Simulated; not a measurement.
**Property card for Mg$_{2}$ZnTe$_{3}$**

All numbers below come from DFT PBE, scalar-relativistic, plane waves, PAW.

Settings: cutoff 420 eV, Γ-centred mesh 6×6×2 on the computed 12-atom cell, Gaussian smearing of 0.02 eV; no spin polarisation.

The structure is relaxed at this level of theory with its symmetry kept, and needn't be the ground state of this composition.

```cif
data_structure
_symmetry_space_group_name_H-M 'P 1'
_symmetry_Int_Tables_number 1
_cell_length_a 4.5165
_cell_length_b 4.5165
_cell_length_c 22.3067
_cell_angle_alpha 90.000
_cell_angle_beta 90.000
_cell_angle_gamma 120.000
_cell_volume 394.06
loop_
_atom_site_label
_atom_site_type_symbol
_atom_site_fract_x
_atom_site_fract_y
_atom_site_fract_z
_atom_site_occupancy
Mg1 Mg 0.33333 0.66667 0.33744 1
Mg2 Mg 0.33333 0.66667 0.66637 1
Mg3 Mg 0.66667 0.33333 0.16637 1
Mg4 Mg 0.66667 0.33333 0.83744 1
Zn1 Zn 0.33333 0.66667 0.00190 1
Zn2 Zn 0.66667 0.33333 0.50190 1
Te1 Te 0.33333 0.66667 0.12223 1
Te2 Te 0.33333 0.66667 0.46433 1
Te3 Te 0.33333 0.66667 0.79273 1
Te4 Te 0.66667 0.33333 0.29273 1
Te5 Te 0.66667 0.33333 0.62223 1
Te6 Te 0.66667 0.33333 0.96433 1
```

| Quantity | Value |
| --- | --- |
| Space group | P6_3mc (No. 186) |
| Volume per atom | 32.84 Å³ |
| Formation energy from the elements' standard states (uncorrected) | -0.727 eV/atom |
| Kohn–Sham band gap | 1.41 eV, direct at Γ |
| Orbital (Löwdin) character of the top 1 eV of the valence band | Te 5p 95 % |
| Orbital (Löwdin) character of the lowest 1 eV of the conduction band | Zn 4s 43 %, Te 5p 28 %, Te 5s 9 %, unprojected 17 % |
| Electron masses at the edge by direction of the standard setting (m_e; one valley, along these axes only; no spin-orbit coupling) | x: 0.11; y: 0.11; z: 0.20 |
| Hole masses at the edge by direction of the standard setting (m_e; one valley, along these axes only; no spin-orbit coupling) | x: 1.6, 0.12; y: 1.6, 0.12; z: 2.3, 2.3 |

Spin-orbit coupling is left out, which matters for the bands of heavy elements.

The cell was found from a structure generator's guess, not taken from experiment. Kohn–Sham gaps at this level usually fall short of measured ones. Löwdin shares on free-atom orbitals overweight diffuse shells in the empty bands.

Wall-clock times with 12 atoms in the input, where recorded: PBE cell relaxation, 3.7 min; PBE single point, 7.1 min. They ran on one thread of Intel Xeon Platinum 8259CL (Skylake/Cascade Lake). Launch command: `dft run input.yaml --threads 1 --pin off --max-ram 2560MiB --backend cpu --events-out ev --progress --plain --runs-dir out`. Each time covers all that its run computed. The hosts were shared, so the times are rough. The program was a development build.
